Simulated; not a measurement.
# MgF2 with indium replacing Mg — gradients around a point defect

Defect: indium replacing Mg, cell charge +1, 24 atoms; a supercell of MgF2 (space group Pa-3) built from a Materials Project structure (computed, not necessarily an observed phase), with the ions relaxed around the defect (PBE).

```cif
data_Mg7InF16
_symmetry_space_group_name_H-M 'R-3:H'
_symmetry_Int_Tables_number 148
_cell_length_a 7.0885
_cell_length_b 7.0885
_cell_length_c 17.3633
_cell_angle_alpha 90.000
_cell_angle_beta 90.000
_cell_angle_gamma 120.000
loop_
_atom_site_label
_atom_site_type_symbol
_atom_site_symmetry_multiplicity
_atom_site_Wyckoff_symbol
_atom_site_fract_x
_atom_site_fract_y
_atom_site_fract_z
In In 3 b 0.3333 0.6667 0.1667
Mg2 Mg 3 a 0.0000 0.0000 0.0000
Mg3 Mg 9 d 0.8333 0.6667 0.1667
Mg4 Mg 9 e 0.5000 0.0000 0.0000
F9 F 6 c 0.3333 0.6667 0.0031
F10 F 6 c 0.6667 0.3333 0.1622
F11 F 18 f 0.6213 0.5689 0.8906
F12 F 18 f 0.9564 0.2316 0.0573
```

One atom of each set is listed; the run and its k-mesh use a cell of 24 atoms with edges of 7.09, 7.09, 7.09 Å.

All values are calculated (DFT, r2SCAN, plane waves and PAW, scalar-relativistic, 500 eV cutoff, Γ-centred 3×3×3 k-points, Fermi–Dirac smearing 0.01 eV, cell charge +1), not measured.

V_zz is the principal component of the electric field gradient with the largest magnitude, η = (V_xx − V_yy)/V_zz and C_Q = eQV_zz/h.

Moments used: Q(115In) = 772.0 mb; Q(25Mg) = 199.4 mb. A dash for C_Q marks nuclei without such a moment.

The last gradient column comes from a run on the pure host: its own cell of 12 atoms at the same lattice, r2SCAN, 6×6×6 k-points, ions relaxed with PBE. Small differences can come from the two k-meshes. Its pressure is -5 GPa.

Q: What gradients do the nuclei at and around the defect feel?

A: The run is not spin-polarised.

| site | atoms alike | distance (Å) | to the next image (Å) | V_zz (10²¹ V/m²) | η | C_Q (MHz) | V_zz (η) in the pure host |
| --- | --- | --- | --- | --- | --- | --- | --- |
| In | 1 | 0.00 | 7.09 | 9.31 | 0.00 | 174 | Mg 1.30 (0.00) |
| F11 | 6 | 2.10 | 5.36 | -7.06 | 0.90 | – | -5.02 (0.00) |
| F9 | 2 | 2.84 | 5.04 | -3.51 | 0.00 | – | -5.02 (0.00) |
| F12 | 6 | 3.47 | 4.62 | -4.81 | 0.01 | – | -5.02 (0.00) |
| Mg3 | 3 | 3.54 | 3.54 | 1.35 | 0.08 | 6.51 | 1.30 (0.00) |
| Mg4 | 3 | 3.54 | 3.54 | 1.35 | 0.30 | 6.49 | 1.30 (0.00) |
| F10 | 2 | 4.09 | 4.09 | -4.89 | 0.00 | – | -5.02 (0.00) |
| Mg2 | 1 | 5.01 | 5.01 | 1.22 | 0.00 | 5.88 | 1.30 (0.00) |

Against the pure host, among the host's own atoms, the gradient tensor moves most on F11 at 2.10 Å, by 4.21 along its most changed direction (V_zz from -5.02 to -7.06); on Mg2, the farthest listed (5.01 Å), it moves by 0.08.

The impurity has 6 F at 2.10 Å.

The defect repeats with the cell of 24 atoms, so it feels its images. Mg3, Mg4, F10 and Mg2 lie about as near to a second image as to the first, so V_zz and η there (zeros too) aren't those beside a lone defect. The relaxation keeps the site symmetry -3 of the start, so the impurity can't leave its site; a start off the site could end lower. A uniform background compensates the cell's charge. Without spin–orbit coupling (the program notes it for In) the gradients can shift by some per cent, and by up to a factor of two, as the program warns. Where η is near 1 the sign of V_zz means little.

Two timed runs behind this (inputs of 12 to 24 atoms) needed 28 s of wall time each, on one thread of Arm Neoverse V2 or Intel Xeon Platinum 8488C (Sapphire Rapids). Launch command: `dft run input.yaml --threads 1 --pin off --max-ram 3072MiB --backend cpu --events-out ev --progress --plain --runs-dir out`. The machines were shared, and the program was a development build.
